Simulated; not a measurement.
AlGa3Sb4, ordered on the zincblende lattice (P-4m2) with 8 atoms a cell: a relaxation of cell and atoms in a plane-wave code (r2SCAN). The starting cell comes from a relaxation with PBE.

```yaml
crystal:
  lattice:
    - [4.403855877, 0.0, 0.0]
    - [0.0, 4.403855877, 0.0]
    - [0.0, 0.0, 12.3904852128]
  atoms:
    - { symbol: Al, position: [0.0, 0.0, 0.0] }
    - { symbol: Sb, position: [0.0, 0.5, 0.1251935862] }
    - { symbol: Ga, position: [0.5, 0.5, 0.2504490669] }
    - { symbol: Sb, position: [0.5, 0.0, 0.3751749996] }
    - { symbol: Ga, position: [0.0, 0.0, 0.5] }
    - { symbol: Sb, position: [0.0, 0.5, 0.6248250004] }
    - { symbol: Ga, position: [0.5, 0.5, 0.7495509331] }
    - { symbol: Sb, position: [0.5, 0.0, 0.8748064138] }
kpoints:
  mp_grid: { grid: [6, 6, 2] }
hamiltonian:
  xc: r2scan
scf:
  occupations: { method: fermi_dirac, width: 0.02 }
relax:
  f_tol: 0.005
  cell: {}
```

The trajectory has 5 recorded frames, each with positions in Å and forces in eV/Å. The last, and any step after a large change of cell, is solved on a basis re-selected at its cell; pressure is positive in compression.

Step 1: energy 0.0 meV/atom from step 1, largest force component 0.058 eV/Å, pressure -1.76 GPa
```xyz
8
Lattice="4.4039 0.0000 0.0000 0.0000 4.4039 0.0000 0.0000 0.0000 12.3905" Properties=species:S:1:pos:R:3:forces:R:3 pbc="T T T"
Al    0.0000    0.0000    0.0000    0.0000    0.0000    0.0000
Sb    0.0000    2.2019    1.5512    0.0000    0.0000    0.0580
Ga    2.2019    2.2019    3.1032    0.0000    0.0000    0.0062
Sb    2.2019    0.0000    4.6486    0.0000    0.0000    0.0042
Ga    0.0000    0.0000    6.1952    0.0000    0.0000    0.0000
Sb    0.0000    2.2019    7.7419    0.0000    0.0000   -0.0042
Ga    2.2019    2.2019    9.2873    0.0000    0.0000   -0.0062
Sb    2.2019    0.0000   10.8393    0.0000    0.0000   -0.0580
```

Step 2: energy -2.3 meV/atom from step 1, largest force component 0.090 eV/Å, pressure +1.60 GPa
```xyz
8
Lattice="4.3091 0.0000 0.0000 0.0000 4.3091 0.0000 0.0000 0.0000 12.1493" Properties=species:S:1:pos:R:3:forces:R:3 pbc="T T T"
Al    0.0000    0.0000    0.0000    0.0000    0.0000    0.0000
Sb    0.0000    2.1546    1.5448    0.0000    0.0000   -0.0899
Ga    2.1546    2.1546    3.0600    0.0000    0.0000   -0.0151
Sb    2.1546    0.0000    4.5677    0.0000    0.0000   -0.0073
Ga    0.0000    0.0000    6.0747    0.0000    0.0000    0.0000
Sb    0.0000    2.1546    7.5816    0.0000    0.0000    0.0073
Ga    2.1546    2.1546    9.0893    0.0000    0.0000    0.0151
Sb    2.1546    0.0000   10.6045    0.0000    0.0000    0.0899
```

Step 3: energy -6.2 meV/atom from step 1, largest force component 0.021 eV/Å, pressure -0.09 GPa
```xyz
8
Lattice="4.3518 0.0000 0.0000 0.0000 4.3518 0.0000 0.0000 0.0000 12.2682" Properties=species:S:1:pos:R:3:forces:R:3 pbc="T T T"
Al    0.0000    0.0000    0.0000    0.0000    0.0000    0.0000
Sb    0.0000    2.1759    1.5432    0.0000    0.0000    0.0206
Ga    2.1759    2.1759    3.0772    0.0000    0.0000    0.0054
Sb    2.1759    0.0000    4.6054    0.0000    0.0000    0.0018
Ga    0.0000    0.0000    6.1341    0.0000    0.0000    0.0000
Sb    0.0000    2.1759    7.6628    0.0000    0.0000   -0.0018
Ga    2.1759    2.1759    9.1909    0.0000    0.0000   -0.0054
Sb    2.1759    0.0000   10.7250    0.0000    0.0000   -0.0206
```

Step 4: energy -6.2 meV/atom from step 1, largest force component 0.002 eV/Å, pressure 0.00 GPa
```xyz
8
Lattice="4.3507 0.0000 0.0000 0.0000 4.3507 0.0000 0.0000 0.0000 12.2550" Properties=species:S:1:pos:R:3:forces:R:3 pbc="T T T"
Al    0.0000    0.0000    0.0000    0.0000    0.0000    0.0000
Sb    0.0000    2.1753    1.5450    0.0000    0.0000   -0.0010
Ga    2.1753    2.1753    3.0770    0.0000    0.0000   -0.0022
Sb    2.1753    0.0000    4.6020    0.0000    0.0000    0.0006
Ga    0.0000    0.0000    6.1275    0.0000    0.0000    0.0000
Sb    0.0000    2.1753    7.6530    0.0000    0.0000   -0.0006
Ga    2.1753    2.1753    9.1780    0.0000    0.0000    0.0022
Sb    2.1753    0.0000   10.7100    0.0000    0.0000    0.0010
```

Step 5: energy -6.0 meV/atom from step 1, largest force component 0.002 eV/Å, pressure -0.01 GPa
```xyz
8
Lattice="4.3507 0.0000 0.0000 0.0000 4.3507 0.0000 0.0000 0.0000 12.2550" Properties=species:S:1:pos:R:3:forces:R:3 pbc="T T T"
Al    0.0000    0.0000    0.0000    0.0000    0.0000    0.0000
Sb    0.0000    2.1753    1.5450    0.0000    0.0000   -0.0010
Ga    2.1753    2.1753    3.0770    0.0000    0.0000   -0.0022
Sb    2.1753    0.0000    4.6020    0.0000    0.0000    0.0006
Ga    0.0000    0.0000    6.1275    0.0000    0.0000    0.0000
Sb    0.0000    2.1753    7.6530    0.0000    0.0000   -0.0006
Ga    2.1753    2.1753    9.1780    0.0000    0.0000    0.0022
Sb    2.1753    0.0000   10.7100    0.0000    0.0000    0.0010
```

In 4 steps the volume changed by -3.5 %; between the first SCF and the last, each on a basis chosen for its cell, the energy fell by 6.0 meV an atom. Final cell: space group P-4m2 (No. 115), tetragonal; a = 4.351 Å, c = 12.255 Å in the conventional setting, 29.00 Å³ an atom. Around Al lie 4 Sb at 2.67 Å; around Sb lie 2 Ga at 2.66 Å and 2 Al at 2.67 Å; around Ga lie 4 Sb at 2.66 Å; around Sb lie 4 Ga at 2.66 Å.

Run as `dft run input.yaml --threads 4 --pin off --max-ram 6451MiB --backend cpu --events-out ev --progress --plain --runs-dir out`. Wall time 65 s on 4 threads of Arm Neoverse V1, with other jobs on the host; peak host memory 1.2 GiB.

Spin-unpolarised throughout. Whether this structure exists isn't addressed.
